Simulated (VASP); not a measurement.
**VASP 6.6.1 run: AgBr**

INCAR

```
LWAVE = .FALSE.
LASPH = .TRUE.
SIGMA = 0.02
NBANDS = 16
ISIF = 2
EDIFF = 1E-7
IBRION = -1
ENCUT = 520
METAGGA = MS2
ISMEAR = -1
NELM = 64
NSW = 0
LREAL = .FALSE.
LCHARG = .FALSE.
PREC = Single
```

KPOINTS

```
KPOINTS created by Atomic Simulation Environment
0
Monkhorst-Pack
8 8 8
0 0 0
```

POSCAR

```
Ag Br
 1.0000000000000000
     0.0000000000000000    2.8927333558999999    2.8927333558999999
     2.8493423555000001    0.0000000000000000    2.8927333558999999
     2.8493423555000001    2.8927333558999999    0.0000000000000000
 Ag  Br
   1   1
Cartesian
  0.0000000000000000  0.0000000000000000  0.0000000000000000
  2.8493423555000001  2.8927333558999999  2.8927333558999999
```

The recommended PBE PAW datasets give the neutral cell 18 valence electrons.

Command

```
mpirun -np 1 vasp_std
```

How does this run end, and what does it give?

It converged. Results: gap between bands v and c on the k mesh 1.26 eV; least direct gap on the k mesh 3.08 eV; pressure 0.1 GPa. Band v is the last that the valence electrons fill when counted band by band, and c is the next.

OSZICAR

```
N       E                     dE             d eps       ncg     rms          rms(c)
DAV:   1     0.845766748539E+02    0.84577E+02   -0.77366E+03  4672   0.943E+02
DAV:   2    -0.122286279332E+02   -0.96805E+02   -0.88239E+02  5728   0.203E+02
DAV:   3    -0.155880331714E+02   -0.33594E+01   -0.33504E+01  5480   0.418E+01
DAV:   4    -0.156014293951E+02   -0.13396E-01   -0.13396E-01  5816   0.277E+00
DAV:   5    -0.156015468029E+02   -0.11741E-03   -0.11741E-03  5728   0.257E-01    0.949E+00
DAV:   6    -0.374306890945E+01    0.11858E+02   -0.29078E+01  4608   0.575E+01    0.103E+01
DAV:   7    -0.333968693644E+01    0.40338E+00   -0.85284E-01  5264   0.123E+01    0.475E+00
DAV:   8    -0.319110707776E+01    0.14858E+00   -0.41506E-01  5232   0.862E+00    0.117E+00
DAV:   9    -0.319044789286E+01    0.65918E-03   -0.92718E-02  4888   0.315E+00    0.764E-01
DAV:  10    -0.318728358727E+01    0.31643E-02   -0.95829E-03  5080   0.130E+00    0.285E-01
DAV:  11    -0.318705382301E+01    0.22976E-03   -0.41974E-03  5232   0.727E-01    0.861E-02
DAV:  12    -0.318696465377E+01    0.89169E-04   -0.36889E-04  5328   0.257E-01    0.120E-02
DAV:  13    -0.318696336034E+01    0.12934E-05   -0.20855E-05  6128   0.452E-02    0.109E-02
DAV:  14    -0.318696922532E+01   -0.58650E-05   -0.59754E-06  5552   0.284E-02    0.552E-03
DAV:  15    -0.318696799873E+01    0.12266E-05   -0.35620E-07  5296   0.611E-03    0.260E-03
DAV:  16    -0.318696754829E+01    0.45044E-06   -0.63748E-08  2608   0.226E-03    0.597E-04
DAV:  17    -0.318696751683E+01    0.31462E-07   -0.80424E-09  2512   0.110E-03
   1 F= -.31869675E+01 E0= -.31869675E+01  d E =-.580714E-11
```

The shifted mesh misses Γ, so a band edge there is missed.

On sound settings PBE gives a gap of 0.63 eV on its mesh and a pressure of 1.9 GPa for the intended cell.

Timing: the VASP run behind this (2 atoms in its input) took 3.4 min of wall time on one MPI rank of Intel Xeon 6975P-C. The host was shared with other jobs.
